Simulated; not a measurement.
## Relaxation: AgS2

The command:

```bash
dft run input.yaml --threads 2 --pin off --max-ram 3584MiB --backend cpu --events-out ev --progress --plain --runs-dir out
```

input.yaml:

```yaml
crystal:
  lattice:
    - [6.154429, 0.0, 0.0]
    - [0.0, 6.662688, 0.0]
    - [-0.934684, 0.0, 6.284115]
  atoms:
    - { symbol: S, position: [0.401, 0.109, 0.216] }
    - { symbol: S, position: [0.599, 0.609, 0.284] }
    - { symbol: S, position: [0.599, 0.891, 0.784] }
    - { symbol: S, position: [0.401, 0.391, 0.716] }
    - { symbol: Ag, position: [0.214, 0.447, 0.305] }
    - { symbol: Ag, position: [0.786, 0.947, 0.195] }
    - { symbol: Ag, position: [0.786, 0.553, 0.695] }
    - { symbol: Ag, position: [0.214, 0.053, 0.805] }
    - { symbol: S, position: [0.923, 0.27, 0.005] }
    - { symbol: S, position: [0.077, 0.77, 0.495] }
    - { symbol: S, position: [0.077, 0.73, 0.995] }
    - { symbol: S, position: [0.923, 0.23, 0.505] }
  symmetry: { tolerance: 0.0003 }
kpoints:
  mp_grid: { grid: [3, 3, 3], shift: [0, 0, 0] }
magnetization:
  spin_polarized: false
scf:
  occupations: { method: fermi_dirac, width: 0.038 }
  lower_state_search: "off"
hamiltonian:
  pseudopotentials: { kind: paw }
  xc: r2scan
basis:
  ecutwfc: 500
  fft_grid_basis: typed
relax:
  max_steps: 40
output:
  forces: true
  stress: true
  eigenvalues: true
  bader: true
  populations: true
  elf: true
  write_potential: true
  volumetric_format: npy
  dos:
    e_range: [-12, 8]
    de: 0.05
    projected: { site_lists: { Ag: [Ag], S: [S] } }
checkpoint:
  read: saved_state
```

Origin of the cell: a known structure type with other elements, at an estimated volume, so it need not be a known compound.

The saved state is a converged single point of the same cell.

Steps:

| step | ΔF (meV/atom) | max force component (eV/Å) | SCF iterations | step was |
| --- | --- | --- | --- | --- |
| 1 | 0.0 | 0.476 | 8 | accepted |
| 2 | -51.2 | 0.456 | 6 | accepted |
| 3 | -84.8 | 0.382 | 6 | accepted |
| 4 | -122.3 | 0.401 | 6 | accepted |
| 5 | -208.3 | 0.961 | 7 | accepted |
| 6 | -292.3 | 1.114 | 7 | accepted |
| 7 | -358.6 | 0.507 | 7 | accepted |
| 8 | -389.6 | 0.329 | 6 | accepted |
| 9 | -402.2 | 0.271 | 7 | accepted |
| 10 | -411.0 | 0.168 | 6 | accepted |
| 11 | -402.9 | 0.400 | 7 | rejected |
| 12 | -412.2 | 0.074 | 8 | accepted |
| 13 | -412.5 | 0.056 | 6 | accepted |
| 14 | -412.6 | 0.013 | 6 | accepted |
| 15 | -412.7 | 0.018 | 7 | accepted |
| 16 | -414.0 | 0.058 | 8 | accepted |
| 17 | -416.5 | 0.064 | 7 | accepted |
| 18 | -421.4 | 0.244 | 8 | accepted |
| 19 | -426.0 | 0.205 | 7 | accepted |
| 20 | -417.9 | 0.427 | 7 | rejected |
| 21 | -429.5 | 0.069 | 9 | accepted |
| 22 | -429.9 | 0.029 | 7 | accepted |
| 23 | -429.9 | 0.007 | 8 | accepted |

Before:

Space group P2_1/c (No. 14); the run's cell has a = 6.154 Å, b = 6.663 Å, c = 6.353 Å, α = 90.00°, β = 98.46°, γ = 90.00°. Shortest distances: Ag–S 2.62 Å, S–S 3.19 Å.

After:

Space group P2_1/c (No. 14); the run's cell has a = 6.154 Å, b = 6.663 Å, c = 6.353 Å, α = 90.00°, β = 98.46°, γ = 90.00°. Shortest distances: S–S 2.00 Å, Ag–S 2.48 Å, Ag–Ag 2.88 Å.

```
CELL_PARAMETERS angstrom
6.15443 0.00000 0.00000
0.00000 6.66269 0.00000
-0.93468 0.00000 6.28411
ATOMIC_POSITIONS crystal
S 0.25446 0.30359 0.98874
S 0.74554 0.80359 0.51126
S 0.74554 0.69641 0.01126
S 0.25446 0.19641 0.48874
Ag 0.30865 0.53573 0.34442
Ag 0.69135 0.03573 0.15558
Ag 0.69135 0.46427 0.65558
Ag 0.30865 0.96427 0.84442
S 0.93096 0.25563 0.93453
S 0.06904 0.75563 0.56547
S 0.06904 0.74437 0.06547
S 0.93096 0.24437 0.43453
```

| Item | Value |
| --- | --- |
| Free energy lowered by | 429.9 meV/atom |
| Final pressure | 1.49 GPa |
| Relaxation steps listed | 23 |

Caveats: the SCF threshold is looser than advised for a stress; the k mesh is coarse if the cell is a metal; the relaxation held the start's symmetry, so the end may be a saddle point.

Time: 8.9 min on 2 threads of Arm Neoverse V1, with other jobs on the host, peak memory 1.1 GiB, from a saved density.
